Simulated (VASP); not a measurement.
Here is a VASP 6.6.1 calculation.

INCAR

```
SYSTEM = MgSe
PREC = Accurate
ENCUT = 600
EDIFF = 1E-7
ISMEAR = 0
SIGMA = 0.1
LREAL = .False.
LASPH = .True.
NELM = 100
ALGO = Normal
ISIF = 3
LWAVE = .False.
LCHARG = .False.
GGA = PE
IBRION = 2
NSW = 100
EDIFFG = -0.01
```

File KPOINTS:

```
Automatic mesh
0
Gamma
  16 16 16
  0 0 0
```

The input POSCAR:

```
MgSe
1.0
    3.4523877588      0.0000000000      0.0000000000
    0.0000000000      3.4523877588      0.0000000000
    0.0000000000      0.0000000000      3.4523877588
Mg Se
1 1
Direct
    0.0000000000      0.0000000000      0.0000000000
    0.5000000000      0.5000000000      0.5000000000
```

Potentials or basis: VASP PAW PBE potentials, release 64 (Mg, Se).

Launch:

```console
$ cat potpaw_PBE.64/Mg/POTCAR potpaw_PBE.64/Se/POTCAR > POTCAR
$ mpirun -np 1 vasp_std > vasp.out
```

(1) What does it give for the space group after relaxing (to 0.05 Å)?

(2) What does it give for the relaxed cell?

(3) Estimate the relaxed volume.

Results:

(1) Pm-3m (No. 221).

(2) a = 3.445 Å, b = 3.445 Å, c = 3.445 Å, α = 90.00°, β = 90.00°, γ = 90.00°.

(3) 20.44 Å³/atom.

The PBE cell relaxation behind this (2 atoms in its input) took 63 s on one MPI rank of Intel Xeon Platinum 8488C (Sapphire Rapids). The host was shared with other jobs.
